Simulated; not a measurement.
# HgO (Pm-3m): further runs, part 2 of 2

## (4) Relaxation of cell and atoms, revPBE+D4

input.yaml

```yaml
crystal:
  lattice:
    - [3.38139041, 0.0, 0.0]
    - [0.0, 3.38139041, 0.0]
    - [0.0, 0.0, 3.38139041]
  atoms:
    - { symbol: Hg, position: [0.5, 0.5, 0.5] }
    - { symbol: O, position: [0.0, 0.0, 0.0] }
hamiltonian:
  xc: revpbe
  pseudopotentials: { kind: paw }
  dispersion: d4
kpoints:
  mp_grid: { grid: [8, 8, 8] }
scf:
  occupations: { method: fermi_dirac, width: 0.05 }
output:
  forces: true
  stress: true
  eigenvalues: true
relax:
  f_tol: 0.01
  max_steps: 40
  cell: { stress_tol: 0.05 }
```

Potentials or basis: built-in PAW.

The run is started by

```
dft run input.yaml --threads 2 --pin off --max-ram 5632MiB --backend cpu --events-out ev --progress --plain --runs-dir out
```

Standard output:

```text
Warning: RAYON_NUM_THREADS=2 ignored (pool sized by the plan → 2); use --threads N
Engine: dft, aarch64-unknown-linux-gnu
Pseudopotentials: kind: paw
Pseudopotential: Hg, paw, valence charge 20, recommended cutoff 420 eV (normal), Hg.paw
Pseudopotential: O, paw, valence charge 6, recommended cutoff 420 eV (normal), O.paw
Functional definition: revPBE
  parameter kappa = 1.245
  parameter beta = 0.06672455060314922
  exchange = pbe_x(kappa = kappa, mu = beta*pi^2/3)
  correlation = pbe_c(beta = beta)
Crystal: 2 atoms, lattice volume = 38.662 Å³
Basis set: ecut = 420 eV, 739 PW (Γ), exchange–correlation on 48×48×48 points (8 copies of the dense FFT grid, shifted against one another)
Bands: 17, of which v1, the nominal top of the filled ones, is band 13 counted from 1 (12 counted from 0)
Symmetry: 48 space group operations
Space group: Pm-3m (ITA 221), of the structure as read, at distance tolerance 3.4e-5 Å
k-points: 35 of 512
Non-local potential: Hg, projectors of the file, l = 0: 3, l = 1: 2, l = 2: 2, l = 3: 1
Non-local potential: O, projectors of the file, l = 0: 2, l = 1: 2, l = 2: 1
PAW form: soft (Blöchl's): semilocal exchange-correlation on the pseudo side does not see the compensation charge
PAW frozen core: Hg, regenerated for the run's functional, and the local potential with it (the file was generated under x = pbe(κ = 0.804, μ = 0.2195149727645171), c = pbe(β = 0.06672455060314922))
PAW frozen core: O, regenerated for the run's functional, and the local potential with it (the file was generated under x = pbe(κ = 0.804, μ = 0.2195149727645171), c = pbe(β = 0.06672455060314922))
PAW one-centre angular grid: Hg, 590 points (default); XC on 64 Gauss nodes
[... 139 lines left out ...]
  E_vxc        = -354.251925  (∫ρ·V_xc dr)
  E_paw        = -10112.840799  (= ΣΔE_a)
  E_vpaw       = -473.766730  (= ΣTr[D̂ρ^β])
  E_aug_tail   = 0.003344  (compensation charges beyond the density's cutoff)
  E_ewald      = -3433.699701
  E_disp       = -1.231875  (pairwise vdW)
  E_core_change = -0.057292  (= ΣΔE_core)
  E_smearing   = -0.003955  (= −TS)
  E_closure    = 0.000000  (closes the sum)
  Σ components = -14390.847330   (vs F -14390.847330, Δ=0.00e0)
--- Forces (eV/Å), atoms counted from 1 ---
  atom   1  Hg     0.00000000     0.00000000    -0.00000000
  atom   2  O     -0.00000000     0.00000000    -0.00000000
  max |Σ_I F_I| component: 6.00e-29 eV/Å
--- Stress (GPa, compression-positive) ---
        0.000097      -0.000000      -0.000000
       -0.000000       0.000097       0.000000
       -0.000000      -0.000000       0.000097
  P = ⅓ Tr σ = 0.0001 GPa (0.001 kbar)
--- Band table (eV; the first three rows and the last of 35) ---
  k-point 0: bands = ["-99.2928", "-47.7980", "-47.7980", "-47.7980", "-3.0112", "7.2926", "7.2926", "9.4420", "9.4420", "9.4420", "10.9175", "13.0517", "13.0517", "13.0517", "29.3541", "29.3541", "29.3541"]
  k-point 1: bands = ["-99.2926", "-47.8053", "-47.7975", "-47.7975", "-2.9140", "7.3210", "7.3990", "9.2494", "9.2494", "9.4524", "10.3788", "13.2744", "13.2744", "13.7310", "26.8086", "29.2466", "29.2636"]
  k-point 2: bands = ["-99.2921", "-47.8227", "-47.7962", "-47.7962", "-2.6664", "7.3369", "7.3903", "8.8525", "8.8525", "9.4775", "10.0414", "13.7504", "13.7504", "14.9064", "23.7695", "28.6711", "28.9347"]
  k-point 34: bands = ["-99.2888", "-47.8391", "-47.8391", "-47.8391", "-1.5678", "6.9866", "6.9866", "6.9866", "10.0561", "10.0561", "14.0308", "14.0308", "14.0308", "19.7642", "19.7642", "19.7642", "20.1149"]
--- Relaxed structure (7 steps of the walk, 7 accepted, 2 SCFs on fresh bases) ---
  F+E_penalty+E_count = -14390.84732981 eV   max|allowed force component| = 2.892e-29 eV/Å   (the final SCF, on the basis selected at the relaxed cell)
  cell:  # Å, volume = 26.9312 Å³
    - [2.9974479717534197, -3.5228468566083185e-33, -1.5447563095605952e-33]
    - [-3.5228468566083185e-33, 2.9974479717534197, 2.5679065925163143e-34]
    - [-1.5447563095605952e-33, 2.5679065925163143e-34, 2.9974479717534197]
  atoms:
    - { symbol: Hg, position: [0.49999999999999994, 0.49999999999999994, 0.49999999999999994] }
    - { symbol: O, position: [6.526293803337768e-35, -5.932994366969736e-37, 3.559796619987585e-36] }
```

It took 7.5 s on 2 threads of Arm Neoverse V2, shared host; peak memory 0.3 GiB.

What came out:

- Free energy: -14390.8473 eV
- Relaxed volume: 13.47 Å³/atom
- Relaxed cell: a = 2.997 Å, b = 2.997 Å, c = 2.997 Å, α = 90.00°, β = 90.00°, γ = 90.00°
- Space group after relaxing (to 0.05 Å): Pm-3m (No. 221)
- Energy gained by relaxing: 463.6 meV/atom
- Ionic steps: 9
- Pressure after relaxing: 0.0 GPa
- Band gap on the k mesh: none (metal or under the smearing width)

Step by step:
```tsv
step	energy change (eV)	largest force (eV/Å)	volume (Å³)
1	0.0000	0.0000	38.66
2	-0.5594	0.0000	33.28
3	-0.9048	0.0000	28.42
4	-0.9303	0.0000	26.46
5	-0.9337	0.0000	26.99
6	-0.9336	0.0000	27.03
7	-0.9270	0.0000	27.03
8	-0.9274	0.0000	26.93
9	-0.9271	0.0000	26.93
```

Final structure:
```cif
data_structure
_symmetry_space_group_name_H-M 'P 1'
_symmetry_Int_Tables_number 1
_cell_length_a 2.9974
_cell_length_b 2.9974
_cell_length_c 2.9974
_cell_angle_alpha 90.000
_cell_angle_beta 90.000
_cell_angle_gamma 90.000
_cell_volume 26.93
loop_
_atom_site_label
_atom_site_type_symbol
_atom_site_fract_x
_atom_site_fract_y
_atom_site_fract_z
_atom_site_occupancy
Hg1 Hg 0.50000 0.50000 0.50000 1
O1 O 0.00000 0.00000 0.00000 1
```

Levels at points of the mesh, in eV from the Fermi level:
```csv
k point,band 10,band 11,band 12,band 13,band 14,band 15,band 16,band 17
"(0.00, 0.00, 0.00)",-4.91,-3.43,-1.30,-1.30,-1.30,15.01,15.01,15.01
"(0.00, 0.00, -0.50)",-4.83,-3.48,0.00,0.00,3.77,3.84,13.54,13.94
"(0.00, -0.50, -0.50)",-4.33,-3.70,-3.70,-0.68,1.59,8.11,8.11,15.03
"(-0.50, -0.50, -0.50)",-4.29,-0.32,-0.32,-0.32,5.42,5.42,5.42,5.77
```

Caveat: the volume moved by over 15 %; the plane-wave basis is chosen anew once the cell has moved, so the energies of steps on either side of that aren't comparable; the pressure holds a Pulay correction of +0.4 GPa for the finite cutoff; pairwise dispersion overbinds metals, which lowers pressure and volume; the PAW data sets come from PBE, with cores solved anew for the run's functional, which leaves a small shift of forces and pressure.

## (5) Overview

```tsv
level	gap on the mesh (eV)	pressure (GPa)	relaxed volume (Å³/atom)
RPBE+D4	none	0.0	13.49
revPBE+D3(BJ)	none	0.0	13.38
revPBE+D4	none	0.0	13.47
```

Alike in all rows: task relaxation of cell and atoms; potentials or basis built-in PAW; no spin polarisation; cell relaxed; k mesh 8 × 8 × 8; cutoff (eV) 420; smearing fermi-dirac 0.05 eV.

Caveats: the volume moved by over 15 %; the plane-wave basis is chosen anew once the cell has moved, so the energies of steps on either side of that aren't comparable; pairwise dispersion overbinds metals, which lowers pressure and volume; the PAW data sets come from PBE, with cores solved anew for the run's functional, which leaves a small shift of forces and pressure.

Total energies depend on the potentials used, so only differences within one code and one set of settings carry meaning.
